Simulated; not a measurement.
# WSeTe: the band gap up the ladder of functionals

An exercise on one series of results from a longer session: the logs are not shown, and one member is left open.

The runs shown are made with an electronic-structure code. PAW datasets, plane waves. The cell comes from a prototype generator: it can be a known phase or a hypothetical one. Spin polarisation is off.

## The cell

The cell was relaxed beforehand with r2SCAN.

The sheet's in-plane cell has a = 3.434 Å, b = 3.434 Å (γ = 120.0°), and its outermost atoms lie 3.46 Å apart along the normal. W has 3 Se at 2.55 Å and 3 Te at 2.71 Å; Se has 3 W at 2.55 Å; Te has 3 W at 2.71 Å.

Coordinates:

```
CELL_PARAMETERS angstrom
3.43422 0.00000 0.00000
-1.71711 2.97412 0.00000
0.00000 0.00000 31.46824
ATOMIC_POSITIONS crystal
W 0.33333 0.66667 0.28859
Se 0.66667 0.33333 0.33966
Te 0.66667 0.33333 0.22975
```
Two periodic directions, a and b.

Set-up of the first run:

File input.yaml:

```yaml
crystal:
  lattice:
    - [3.434222913, 0.0, 0.0]
    - [-1.7171114565, 2.9741242849, 0.0]
    - [0.0, 0.0, 31.4682406024]
  atoms:
    - { symbol: W, position: [0.3333333333, 0.6666666667, 0.2885919724] }
    - { symbol: Se, position: [0.6666666667, 0.3333333333, 0.3396645741] }
    - { symbol: Te, position: [0.6666666667, 0.3333333333, 0.2297513842] }
  periodic: [true, true, false]
kpoints:
  mp_grid: { grid: [12, 12, 1] }
  band_path:
    path:
      - [0, 0, 0]
      - [0.5, 0, 0]
      - [0.3333333333333, 0.3333333333333, 0]
      - [0, 0, 0]
    npoints: 10
hamiltonian:
  xc: pbe
scf:
  occupations: { method: fermi_dirac, width: 0.02 }
  n_extra_bands: 4
output:
  forces: true
  stress: true
  eigenvalues: true
```

The run is started by

```console
$ dft run input.yaml --threads 2 --pin off --max-ram 29491MiB --backend cpu --events-out ev --progress --plain --runs-dir out
```

Steps of the session up to this table: PBE band path; r2SCAN at the same geometry; HSE06 at the same geometry; Single point with PBE+SOC; Single point with PBE0; Single point with LDA; HSE06+SOC; Single point with r2SCANh; LC-ωPBE at the same geometry.

One of the session's tables, all rows but one given; the rest of the session is left out.

```
    level  gap (eV)
      PBE      1.32
   r2SCAN      1.42
    HSE06      1.75
  PBE+SOC      1.04
     PBE0      2.40
      LDA      1.31
HSE06+SOC         ?
  r2SCANh      1.83
  LC-ωPBE      5.44
```

Q: Estimate the row for HSE06+SOC from the others.

**Answer.** gap (eV): 1.40. In the column «gap (eV)» it lies between PBE (1.32) and r2SCAN (1.42).

Meshes: PBE 12×12×1, r2SCAN 12×12×1, HSE06 6×6×1, PBE+SOC 12×12×1, PBE0 6×6×1, LDA 12×12×1, HSE06+SOC 6×6×1, r2SCANh 6×6×1, LC-ωPBE 6×6×1.

PBE+SOC gives the least gap, 1.04 eV, and LC-ωPBE the largest, 5.44 eV. PBE reaches 76 % of the HSE06 value, and r2SCAN 81 %. PBE0 lies 0.64 eV above HSE06, which differs from it by screening the long-range exchange.

Limits of these values: Warnings in the runs' records: stress scf threshold loose, stress exchange threshold loose, xc potential rough in thin density.

Time and hardware: 9 timed runs behind this (inputs of 3 atoms) took 8.2 s to 1.7 min of wall time each (median 37 s), on 2 threads of AMD EPYC 7R13 (Zen 3), plus one NVIDIA H100 GPU for 6 of the runs. Of these: LDA single point, 8.2 s on 2 threads; PBE band structure, 10 s on 2 threads; r2SCAN single point, 20 s on 2 threads; PBE0 single point, 50 s on one NVIDIA H100 GPU, with 2 threads; LC-wPBE single point, 71 s on one NVIDIA H100 GPU, with 2 threads; r2SCANh single point, 92 s on one NVIDIA H100 GPU, with 2 threads. Each time covers all that its run computed. The hosts were shared with other jobs. The program was a development build.
